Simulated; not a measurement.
## CdSe2: from a trial structure to a relaxed crystal

All numbers below come from an electronic-structure code, DFT PBE, scalar-relativistic, plane waves, PAW. Cutoff 420 eV, Γ-centred k mesh, Gaussian smearing, no spin polarisation in the final step.

CdSe2 was placed on the ThSi2 structure type (I4_1/amd, No. 141), with Cd in place of Th, Se in place of Si, at a guessed volume.

```
Cd Se
1.0
    -2.23195    2.23195    7.76044
     2.23195   -2.23195    7.76044
     2.23195    2.23195   -7.76044
Cd Se
2 4
Direct
  0.00000 0.00000 0.00000
  0.75000 0.25000 0.50000
  0.41650 0.41650 0.00000
  0.16650 0.66650 0.50000
  0.33350 0.83350 0.50000
  0.58350 0.58350 0.00000
```

Cell and atoms relax at zero pressure; the relaxation can't lower the symmetry of the start.

The zero of energy is the elements' standard structures at the same level; no fitted shifts are applied.

Q: Which crystal results?

A: It keeps I4_1/amd (No. 141), but not the shape of the type it started on. Conventional cell: a = 3.824 Å, c = 20.144 Å. Around Cd lie 8 Se at 3.00 Å; around Se lie 1 Se at 2.61 Å, 4 Cd at 3.00 Å and 2 Se at 3.09 Å.

Space group I4_1/amd:1 (No. 141). a = 3.824 Å, b = 3.824 Å, c = 20.144 Å, α = 90.00°, β = 90.00°, γ = 90.00°
| atom | site | symmetry | x | y | z |
| --- | --- | --- | --- | --- | --- |
| Cd | 4a | -4m2 | 0.0000 | 0.0000 | 0.0000 |
| Se | 8e | 2mm. | 0.0000 | 0.0000 | 0.4352 |

Q: What are its volume, energy, density and gap?

A: The volume per atom is 24.54 Å³. The density is 6.10 g/cm³. The energy over the elements is 0.02 eV/atom. The gap on the 12×12×12 mesh is 0 eV (a metal).

The final run used a 12×12×12 mesh on its 6-atom cell and 0.10 eV smearing. The k mesh leaves about 4 meV/atom of noise in metals. A structure relaxed within its symmetry needn't be a true minimum.

Cost: 2 runs of about 14 core-minutes in all, on Intel Xeon 6975P-C (Granite Rapids) (shared hosts).